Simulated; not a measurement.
## Relaxing lutetium (omega (AlB2-type))

These are results of DFT, revPBE, plane waves (420 eV) with PAW, scalar-relativistic, not measurements. The PAW files were generated under PBE, with cores re-solved for the functional.

k-point mesh 7×7×9, Fermi-Dirac smearing 0.1 eV, no spin polarisation. Cell and atoms relax.

Starting structure:

```yaml
crystal:
  lattice:
    - [5.5034237973, 0.0, 0.0]
    - [-2.7517118986, 4.7661048162, 0.0]
    - [0.0, 0.0, 3.3735987877]
  atoms:
    - { symbol: Lu, position: [0.0, 0.0, 0.0] }
    - { symbol: Lu, position: [0.3333333333, 0.6666666667, 0.5] }
    - { symbol: Lu, position: [0.6666666667, 0.3333333333, 0.5] }
hamiltonian:
  xc: revpbe
  pseudopotentials:
    kind: paw
    paw:
      Lu: "pseudopotentials/Lu.paw"
basis:
  ecutwfc: 420
  fft_grid_basis: typed
kpoints:
  mp_grid: { grid: [7, 7, 9], shift: [0, 0, 0] }
magnetization:
  spin_polarized: false
scf:
  occupations: { method: fermi_dirac, width: 0.1 }
relax:
  max_steps: 60
  f_tol: 0.01
  cell: {}
```

Q: What cell does the relaxation end in?

A: P6/mmm with a = 5.502 Å, c = 3.446 Å (c/a = 0.626); 30.12 Å³ per atom against 29.50 at the start (2.1 %).

Q: How much energy does the relaxation gain?

A: 3.9 meV per atom.

Path of the relaxation (the plane waves are chosen anew near the end, which can shift the energy a little):

```
step  E − E(final) (meV/atom)  V (Å³/atom)  P (GPa)  max force (eV/Å)
   0                     3.91       29.496     0.88             0.000
   1                     0.22       30.198    -0.12             0.000
   2                     0.17       30.116    -0.01             0.000
   3                     0.00       30.116    -0.01             0.000
```

The revPBE relaxation behind this (3 atoms in its input) took 27 s on 2 threads (processor not recorded). The program was a development build.
